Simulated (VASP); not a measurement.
A run of VASP 6.6.1:

File INCAR:

```
PREC = Accurate
ENCUT = 400
EDIFF = 1E-7
ISMEAR = 0
SIGMA = 0.05
LREAL = Auto
LASPH = True
NELM = 60
ALGO = Fast
ISIF = 2
LWAVE = False
LCHARG = False
GGA = MK
LUSE_VDW = True
AGGAC = 0.0
PARAM1 = 0.1234
PARAM2 = 0.711357
ZAB_VDW = -1.8867
NBANDS = 148
ISYM = 0
NCORE = 4
```

The input KPOINTS:

```
regular mesh
0
Gamma
  1 1 1
```

File POSCAR:

```
Si49H20                                 
1.0
    7.6805938572      7.6805938572      0.0000000000
   -7.6805938572      7.6805938572      0.0000000000
    0.0000000000      0.0000000000     23.4276500000
  Si              H             
    49    20
Selective dynamics
Direct
     0.6850347753211871    0.3150153620507258    0.4099212245049227   T   T   T
     0.8140879032177110    0.6823086125087277    0.4098382300703891   T   T   T
     0.0494575251793559    0.9506349023477090    0.4285077640363855   T   T   T
     0.3177084997107052    0.1859584836266453    0.4098259411213017   T   T   T
     0.9631238130968058    0.5402075739962406    0.4384004540630693   T   T   T
     0.2057059286441584    0.7942373151416487    0.4273986491909372   T   T   T
     0.4597996088514659    0.0369544983613372    0.4383288289052238   T   T   T
     0.5389886461796347    0.4610317332339369    0.4399435344686304   T   T   T
     0.8742940676429313    0.3902786179083638    0.3774047018451507   T   T   T
     0.8831998782677067    0.8717341930385263    0.3755857088897857   T   T   T
     0.1282945721532796    0.1168451462331367    0.3755792918191057   T   T   T
     0.3878951577929991    0.3768038259019415    0.3780237493416749   T   T   T
     0.1131141077713336    0.6304418437150039    0.3770923177776461   T   T   T
     0.3695882174013053    0.8867855053293532    0.3771076893167191   T   T   T
     0.6097478304385928    0.1257712083642060    0.3773671211172952   T   T   T
     0.6232438279305865    0.6121223210175204    0.3780194747794687   T   T   T
     0.9983259047588422    0.2521937242962217    0.3240126214479823   T   T   T
     0.0023398691174911    0.7497629710350041    0.3120342979164198   T   T   T
     0.2502720302381957    0.9976352078110540    0.3120542980561832   T   T   T
     0.4983655709383502    0.2511443861430550    0.3124586363502078   T   T   T
     0.2487772957848715    0.5012538653114448    0.3252071153485192   T   T   T
     0.4987969907284488    0.7512149379892529    0.3251942676933786   T   T   T
     0.7478451557486639    0.0016983246474418    0.3240102789338180   T   T   T
     0.7489135013979983    0.5016267192348364    0.3124670061406560   T   T   T
     0.8727097548743821    0.1273196906804029    0.2645109319328354   T   T   T
     0.8759723421339466    0.6250436082709732    0.2568148418738093   T   T   T
     0.1236767421996808    0.8763369750730197    0.2556440100232161   T   T   T
     0.3749596711044625    0.1240231953898556    0.2568229284339408   T   T   T
     0.1263147320229854    0.3746381011087764    0.2646403670638181   T   T   T
     0.3730421046711099    0.6269643136816555    0.2651562683753076   T   T   T
     0.6253900744570514    0.8737066722126064    0.2646390366951388   T   T   T
     0.6226138535246601    0.3774239285339028    0.2565868650495125   T   T   T
     0.7503273388271192    0.2496808706979278    0.2025659164868258   T   T   T
     0.7482702343063539    0.7518766274734250    0.2025704303669822   T   T   T
     0.9956412513304532    0.0043678352842831    0.2025008623360582   T   T   T
     0.2481261264791386    0.2517254105190558    0.2025729155474241   T   T   T
     0.0029478006266232    0.4973599072196831    0.2028077289613337   T   T   T
     0.2514418303885252    0.7485577246052693    0.2022933962644554   T   T   T
     0.5026418964912677    0.9970596787290652    0.2028091645486515   T   T   T
     0.4954363101666276    0.5045699992544034    0.2026981231222590   T   T   T
     0.8750000000000000    0.3750000000000000    0.1455075519999980   F   F   F
     0.8750000000000000    0.8750000000000000    0.1455075519999980   F   F   F
     0.1250000000000000    0.1250000000000000    0.1455075519999980   F   F   F
     0.3750000000000000    0.3750000000000000    0.1455075519999980   F   F   F
     0.1250000000000000    0.6250000000000000    0.1455075519999980   F   F   F
     0.3750000000000000    0.8750000000000000    0.1455075519999980   F   F   F
     0.6250000000000000    0.1250000000000000    0.1455075519999980   F   F   F
     0.6250000000000000    0.6250000000000000    0.1455075519999980   F   F   F
     0.2549961241253126    0.7446329117268577    0.5223659146352354   T   T   T
     0.9516281893000027    0.2983718106999973    0.1067115139999970   F   F   F
     0.7983718106999973    0.4516281893000027    0.1067115139999970   F   F   F
     0.9516281893000027    0.7983718106999973    0.1067115139999970   F   F   F
     0.7983718106999973    0.9516281893000027    0.1067115139999970   F   F   F
     0.2016281893000027    0.0483718106999973    0.1067115139999970   F   F   F
     0.0483718106999973    0.2016281893000027    0.1067115139999970   F   F   F
     0.4516281893000027    0.2983718106999973    0.1067115139999970   F   F   F
     0.2983718106999973    0.4516281893000027    0.1067115139999970   F   F   F
     0.2016281893000027    0.5483718106999973    0.1067115139999970   F   F   F
     0.0483718106999973    0.7016281893000027    0.1067115139999970   F   F   F
     0.4516281893000027    0.7983718106999973    0.1067115139999970   F   F   F
     0.2983718106999973    0.9516281893000027    0.1067115139999970   F   F   F
     0.7016281893000027    0.0483718106999973    0.1067115139999970   F   F   F
     0.5483718106999973    0.2016281893000027    0.1067115139999970   F   F   F
     0.7016281893000027    0.5483718106999973    0.1067115139999970   F   F   F
     0.5483718106999973    0.7016281893000027    0.1067115139999970   F   F   F
     0.3854520338611633    0.7799898940680036    0.5344089890010327   T   T   T
     0.1726160207692761    0.8119220591723437    0.5628562295548851   T   T   T
     0.2398751351932268    0.6092900076943980    0.5315903520260601   T   T   T
     0.0124541161723247    0.9876189226059359    0.4878090062739190   T   T   T
```

Potentials or basis: VASP PAW PBE potentials, release 64 (Si, H).

The run is started by

```console
$ cat potpaw_PBE.64/Si/POTCAR potpaw_PBE.64/H/POTCAR > POTCAR
$ mpirun -np 8 vasp_gam > vasp.out
```

Hardware: 8 MPI ranks on Intel(R) Xeon(R) 6975P-C (Granite Rapids), with other jobs on the host.

Question: Estimate the wall time of this run.

Answer: Run time: 7.3 min on 8 MPI ranks on Intel(R) Xeon(R) 6975P-C (Granite Rapids) (shared host), peak memory 0.84 GiB a rank. Counts: scf iterations 31, k points 1.
